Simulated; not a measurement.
Here is an unrelaxed guess for TiSiTe3.

```
Ti Si Te
1.0
     6.83652    0.00000    0.00000
    -3.41826    5.92060    0.00000
     0.00000    0.00000    5.77573
Ti Si Te
2 2 6
Direct
  0.00000 0.00000 0.00000
  0.00000 0.00000 0.50000
  0.33333 0.66667 0.75000
  0.66667 0.33333 0.25000
  0.14950 0.29900 0.25000
  0.85050 0.14950 0.75000
  0.70100 0.85050 0.25000
  0.85050 0.70100 0.75000
  0.14950 0.85050 0.25000
  0.29900 0.14950 0.75000
```

Level of theory: DFT PBE, scalar-relativistic, plane waves, PAW. Plane waves to 420 eV, a k mesh through Γ of 3×3×4 on the computed 10-atom cell and Gaussian smearing (0.10 eV); no spin polarisation.

Energies over the elements count from the elements' standard structures at the same level, with no fitted energy shifts.

Problem. Estimate its pressure, forces and energy as it stands.

Solution. The pressure is 39.4 GPa (the mean over three directions, positive in compression), the largest force is 11.30 eV/Å, and the energy is +1.66 eV/atom against the elements. The shortest distance is 2.28 Å.

Problem. How much does it gain on relaxing, and where does it end?

Solution. Relaxing gains about 1.5 eV/atom (the start's value is from the coarse mesh, so the gain is rough) in 14 ionic steps and ends at +0.16 eV/atom on the finer mesh. The symmetry stays P6_3/mmc (No. 194). The volume per atom grows by 14.9 %, from 23.4 to 26.9 Å³. The shortest distance goes from 2.28 Å (Ti–Te) to 2.68 Å (Ti–Ti). The ratio c/a of the conventional cell changes by a factor of 0.83. Conventional cell: a = 7.605 Å, c = 5.364 Å. Ti is surrounded by 2 Ti at 2.68 Å and 6 Te at 2.78 Å; Si has 6 Te at 3.32 Å and 6 Te at 3.81 Å; Te is surrounded by 2 Ti at 2.78 Å, 2 Si at 3.32 Å, 2 Te at 3.39 Å, 4 Te at 3.62 Å and 2 Si at 3.81 Å.

The last run used a 6×6×8 mesh (in the run's order of axes) for its 10-atom cell and Gaussian smearing of 0.10 eV. These runs have no spin–orbit coupling, which can matter for Te. The reference form of Te is held partly by dispersion forces, which this level lacks. The relaxation can't lower the symmetry of the start. A structure relaxed within its symmetry needn't be a true minimum.

Wall-clock times with 10 atoms in the input, where recorded: PBE single point (2 runs), 18 to 94 s each; PBE cell relaxation (2 runs), 3.5 to 10 min each. They ran on one thread of Intel Xeon at 2.5 GHz (Skylake/Cascade Lake). Launch command: `dft run input.yaml --threads 1 --pin off --max-ram 2560MiB --backend cpu --events-out ev --progress --plain --runs-dir out`. This isn't a like-for-like benchmark. The hosts were shared with other jobs. The program was a development build.
